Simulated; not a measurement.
**Energy ranking of PN structures**

Theory: DFT PBE, scalar-relativistic, plane waves, PAW. All cells share a 420 eV cutoff and Γ-centred k meshes spaced at most about 0.3 Å⁻¹ (about 0.25 or finer for metals, 2π included). No spin polarisation.

Energies over the elements count from the elements' standard structures at the same level (N₂ as a molecule), with no fitted energy shifts. The references include black phosphorus.

These are static total energies at zero pressure. Only the structures computed here compete, so a lower one can exist. No dispersion correction is applied, so the spacing and binding between layers, chains or molecules are poorly described (Imm2, Cmmm, R-3m, Pmc2_1, P6_3/mmc), and this can change margins and order among such cells. Kohn–Sham gaps at this level usually fall short of measured ones. The reference form of P is held partly by dispersion forces, which this level lacks.

Invented guesses were relaxed alike, and ends that match in structure were merged. ΔE counts from the first row. Coordination counts N atoms around P (those within 1.25 times the shortest such distance or 1.15 times the sum of covalent radii). The ends were matched against large subsets of the Crystallography Open Database and the Materials Project, so a missing match doesn't prove that a structure is unreported.

| # | reached from | type and space group | atoms | Å³/atom | coordination | ΔE (meV/atom) | gap on mesh (eV) | in databases |
| --- | --- | --- | --- | --- | --- | --- | --- | --- |
| 1 | 3-, 4-connected net, elements by coordination | Imm2 (No. 44) | 4 | 18.7 | P 3 | 0 | 1.48 | no match |
| 2 | 3-, 4-connected net, elements by coordination | Cmmm (No. 65) | 4 | 17.6 | P 2 | 103 | 0.25 | no match |
| 3 | a relaxed cell, shaken at random and relaxed again | P2_1/c (No. 14) | 8 | 10.2 | P 3 | 106 | 1.04 | no match |
| 4 | ZrBr type (R-3m) | R-3m (No. 166) | 4 | 12.5 | P 3 | 244 | 0.06 | no match |
| 5 | random cell with space group Pmc2_1 | Pmc2_1 (No. 26) | 4 | 21.7 | P 2 | 288 | 0.33 | no match |
| 6 | 4-, 6-connected net, elements by coordination | Pnma (No. 62) | 8 | 8.9 | P 4 | 320 | 0.00 | no match |
| 7 | 3-, 4-connected net, elements by coordination | I4_122 (No. 98) | 8 | 17.1 | P 2 | 671 | 0.00 | no match |
| 8 | hexagonal BN type (P6_3/mmc) | hexagonal BN, P6_3/mmc (No. 194) | 4 | 17.8 | P 3 | 1142 | 0.00 | no match |

The lowest: Space group Imm2 (No. 44), orthorhombic, a = 2.704 Å, b = 13.272 Å, c = 4.167 Å. P is surrounded by 3 N at 1.73–1.82 Å; N is surrounded by 3 P at 1.73–1.82 Å. Its energy over the elements is −0.009 eV/atom. The formation energy is too near zero to say whether this cell lies below the elements. An observed structure of this formula, if there is one, may be missing.

```yaml
crystal:
  lattice:
    - [-1.35207, 6.63622, 2.08354]
    - [1.35207, -6.63622, 2.08354]
    - [1.35207, 6.63622, -2.08354]
  atoms:
    - { symbol: P, position: [0.24590, 0.56762, 0.67828] }
    - { symbol: P, position: [0.88934, 0.56762, 0.32172] }
    - { symbol: N, position: [0.08835, 0.30110, 0.78725] }
    - { symbol: N, position: [0.51385, 0.30110, 0.21275] }
```

The second: Space group Cmmm (No. 65), orthorhombic, a = 3.619 Å, b = 14.250 Å, c = 2.732 Å. P has 2 N at 1.62 Å and 2 P at 2.29 Å; N has 2 P at 1.62 Å. Counting N atoms around P, the first has P 3 and the second has P 2. The second holds P–P chains (shortest 2.29 Å); in the first the shortest P–P distance is 2.70 Å, near bonding range too. Shaken at random and relaxed again, row 2 came back. Shaken at random and relaxed again, row 6 falls into row 3, 214 meV/atom lower, so it is a saddle point or a shallow minimum. Cells without such a test can be saddle points.

```
P N
1.0
     1.80940   -7.12523    0.00000
     1.80940    7.12523    0.00000
     0.00000    0.00000    2.73191
P N
2 2
Direct
  0.20076 0.79924 0.00000
  0.79924 0.20076 0.00000
  0.14002 0.85998 0.50000
  0.85998 0.14002 0.50000
```

Some types were kept out of the candidates beforehand, so the set may lack a known form.
